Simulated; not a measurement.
LiCl: settings compared

Run with:

```bash
dft run input.yaml --threads 1 --pin off --max-ram 2560MiB --backend cpu --events-out ev --progress --plain --runs-dir out
```

input.yaml:

```yaml
crystal:
  lattice:
    - [0.00467026, 2.44316397, 2.40315691]
    - [2.44336146, 0.01270291, 2.39512326]
    - [2.45763724, 2.4494071, -0.00157388]
  atoms:
    - { symbol: Li, position: [0.995762, 0.988107, 0.020472] }
    - { symbol: Cl, position: [0.472891, 0.512728, 0.475275] }
kpoints:
  mp_grid: { grid: [6, 6, 6], shift: [0.0, 0.5, 0.5] }
magnetization:
  spin_polarized: false
scf:
  occupations: { method: fermi_dirac }
hamiltonian:
  pseudopotentials: { kind: paw }
  xc: r2scan
basis:
  ecutwfc: 500
output:
  forces: true
  stress: true
  eigenvalues: true
```

Origin of the cell: a known structure type with other elements, at an estimated volume, so it need not be a known compound.

The smearing width isn't typed, so it takes its default of 0.1 eV.

Output of this run (shortened):

```
SCF iter   1: F=—  HF=-1292.639794 eV  Δρ=4.52e-3  dr2=2.49e-3  dr2_τ=4.58e-3
SCF iter   2: F=—  HF=-1292.668005 eV  Δρ=2.31e-3  dr2=6.92e-4  dr2_τ=2.03e-5
SCF iter   3: F=—  HF=-1292.667962 eV  Δρ=2.18e-4  dr2=1.60e-5  dr2_τ=3.71e-6
SCF iter   4: F=—  HF=-1292.667963 eV  Δρ=3.77e-5  dr2=1.90e-7  dr2_τ=6.09e-8
SCF iter   5: F=-1292.667964 eV  HF=-1292.667964 eV  Δρ=1.47e-5  dr2=2.36e-8  dr2_τ=3.64e-9
SCF iter   6: F=-1292.667964 eV  HF=-1292.667964 eV  Δρ=1.56e-6  dr2=6.76e-10  dr2_τ=1.08e-10
SCF 1 converged in 6 iterations: F = -1292.667964 eV  dr2 = 6.76e-10
SCF converged after 6 iterations
Free energy (F): -1292.667964 eV
Harris-Foulkes:  -1292.667964 eV  (|F-HF|=1.23e-10)
Internal energy: -1292.667964 eV  (E = F + TS)
E sigma→0 (E₀):  -1292.667964 eV
Fermi energy:    6.935595 eV
--- Per-component energies (eV) ---
  E_band       = -97.821004
  E_kinetic    = 186.168188
  E_local      = -291.894349  (includes V_loc(G=0)·N_el)
  E_nonlocal   = -4.690077
  E_hartree    = 84.112405
  E_xc         = -116.474134
  E_vxc        = -152.090530  (∫ρ·V_xc dr)
  E_paw        = -688.547958  (= ΣΔE_a)
  E_vpaw       = -11.433904  (= ΣTr[D̂ρ^β])
  E_aug_tail   = -0.000070  (compensation charges beyond the density's cutoff)
  E_vtau       = 7.895135  (kinetic-family band-sum trace: ∫τ·v_τ [+ j·A + Jᵃ·Aᵃ] dr)
  E_ewald      = -461.205563
  E_core_change = -0.136407  (= ΣΔE_core)
  E_smearing   = -0.000000  (= −TS)
  Σ components = -1292.667964   (vs F -1292.667964, Δ=0.00e0)
--- Forces (eV/Å), atoms counted from 1 ---
  atom   1  Li    -0.075645    -0.330802     0.008421
  atom   2  Cl     0.075579     0.330701    -0.008403
  max |Σ_I F_I| component: 1.01e-4 eV/Å
--- Stress (GPa, compression-positive) ---
        6.732921      -0.368600       0.146913
       -0.368597       9.212325      -0.083205
        0.146913      -0.083204       8.216224
  P = ⅓ Tr σ = 8.0538 GPa (80.538 kbar)
```

The same input was run again with these changes:

1. `kpoints.mp_grid.grid` [6, 6, 6] → [9, 9, 9]
2. `hamiltonian.xc` r2scan → revpbe; `scf.lower_state_search` default → standard; `scf.occupations.width` default → 0.1
3. `crystal.symmetry` default → { detect: false }
4. `scf.n_extra_bands` default → 0; `scf.occupations` { method: fermi_dirac } → { method: fermi_dirac, width: 0.3 }; `scf.max_iter` default → 60

| run | end | SCF iterations | P (GPa) | max force component (eV/Å) | moment (μB) | ΔE(σ→0) (meV/atom) |
| --- | --- | --- | --- | --- | --- | --- |
| base | converged | 6 | 8.05 | 0.331 | – | 0 |
| 1 | converged | 6 | 8.06 | 0.331 | – | 0.03 |
| 2 | converged | 6 | 10.96 | 0.331 | – | – |
| 3 | converged | 6 | 8.05 | 0.331 | – | 0.00 |
| 4 | input refused | 0 | – | – | – | – |

Energies are compared only where functional, datasets, charge and starting cell are the same.

Run 2: forces of this functional can be a tenth off on datasets made under PBE.

The base run took 6.9 s on 1 thread of Arm Neoverse V2, with other jobs on the host, peak memory 0.39 GiB, from the program's own first density.
